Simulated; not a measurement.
**Relaxing nickel (simple cubic)**

Level of theory: DFT, RPBE, plane waves (420 eV) with PAW, scalar-relativistic. (PAW data from PBE, frozen cores regenerated.)

k-point mesh 12×12×12, Fermi-Dirac smearing 0.05 eV, starting moments 0.80, -0.80 μB. Cell and atoms relax.

Starting structure:

```cif
data_structure
_symmetry_space_group_name_H-M 'P 1'
_symmetry_Int_Tables_number 1
_cell_length_a 3.2210
_cell_length_b 3.2210
_cell_length_c 3.2210
_cell_angle_alpha 60.000
_cell_angle_beta 60.000
_cell_angle_gamma 60.000
_cell_volume 23.63
loop_
_atom_site_label
_atom_site_type_symbol
_atom_site_fract_x
_atom_site_fract_y
_atom_site_fract_z
_atom_site_occupancy
Ni1 Ni 0.00000 0.00000 0.00000 1
Ni2 Ni 0.50000 0.50000 0.50000 1
```

What cell does the relaxation end in?

Pm-3m with a = 2.349 Å; 12.97 Å³ per atom against 11.81 at the start (9.7 %).

How much energy does the relaxation gain?

50.1 meV per atom.

Path of the relaxation (the plane waves are chosen anew near the end, which can shift the energy a little):

```json
{"step": "0", "E − E(final) (meV/atom)": "50.08", "V (Å³/atom)": "11.815", "P (GPa)": "15.31", "max force (eV/Å)": "0.000"}
{"step": "1", "E − E(final) (meV/atom)": "14.47", "V (Å³/atom)": "12.325", "P (GPa)": "7.55", "max force (eV/Å)": "0.000"}
{"step": "2", "E − E(final) (meV/atom)": "0.73", "V (Å³/atom)": "12.866", "P (GPa)": "1.05", "max force (eV/Å)": "0.000"}
{"step": "3", "E − E(final) (meV/atom)": "0.47", "V (Å³/atom)": "12.971", "P (GPa)": "-0.06", "max force (eV/Å)": "0.000"}
{"step": "4", "E − E(final) (meV/atom)": "0.46", "V (Å³/atom)": "12.966", "P (GPa)": "0.00", "max force (eV/Å)": "0.000"}
{"step": "5", "E − E(final) (meV/atom)": "0.00", "V (Å³/atom)": "12.966", "P (GPa)": "-0.04", "max force (eV/Å)": "0.000"}
```

Which magnetic state does it end in?

non-magnetic.

The RPBE relaxation behind this (2 atoms in its input) took 9.2 s (wall time) on 2 threads (processor not recorded). The program was a development build.
